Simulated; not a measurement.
Property card for Cd$_{5}$HgSe$_{6}$

Level of theory: DFT PBE, scalar-relativistic, plane waves, PAW.

Settings: cutoff 420 eV, Γ-centred mesh 8×8×2 on the computed 12-atom cell, Gaussian smearing of 0.01 eV; no spin polarisation.

The structure is relaxed at this level of theory with its symmetry kept, and needn't be the ground state of this composition.

Space group P-4m2 (No. 115), tetragonal, a = 4.392 Å, c = 18.586 Å. Cd on a site of symmetry 2mm has 4 Se at 2.68 Å; Cd on a second site of symmetry 2mm is surrounded by 4 Se at 2.68 Å; Cd on a site of symmetry -4m2 has 4 Se at 2.68 Å; Hg has 4 Se at 2.71 Å; Se on its first site is surrounded by 2 Cd at 2.68 Å and 2 Hg at 2.71 Å; around Se on its second site lie 4 Cd at 2.68 Å; 1 more site not described.

| Property | Result |
| --- | --- |
| Volume per atom | 29.88 Å³ |
| Formation energy from the elements' standard states (uncorrected) | -0.562 eV/atom |
| Kohn–Sham band gap | 0.20 eV |
| Orbital (Löwdin) character of the top 1 eV of the valence band | Se 4p 90 % |
| Orbital (Löwdin) character of the lowest 1 eV of the conduction band | Se 4p 36 %, Cd 5s 34 %, Hg 6s 14 %, Se 4s 12 % |

Spin-orbit coupling is left out, which matters for the bands of heavy elements.

The cell was found from a structure generator's guess, not taken from experiment. Kohn–Sham gaps at this level usually fall short of measured ones. Löwdin shares on free-atom orbitals overweight diffuse shells in the empty bands.

Wall-clock times with 12 atoms in the input, where recorded: PBE cell relaxation, 59 s; PBE single point, 2.1 min. They ran on 4 threads of Intel Xeon Platinum 8488C (Sapphire Rapids). Launch command: `dft run input.yaml --threads 4 --pin off --max-ram 8192MiB --backend cpu --events-out ev --progress --plain --runs-dir out`. The times give a sense of scale, and aren't a controlled comparison. The hosts were shared, so the times are rough. The program was a development build.
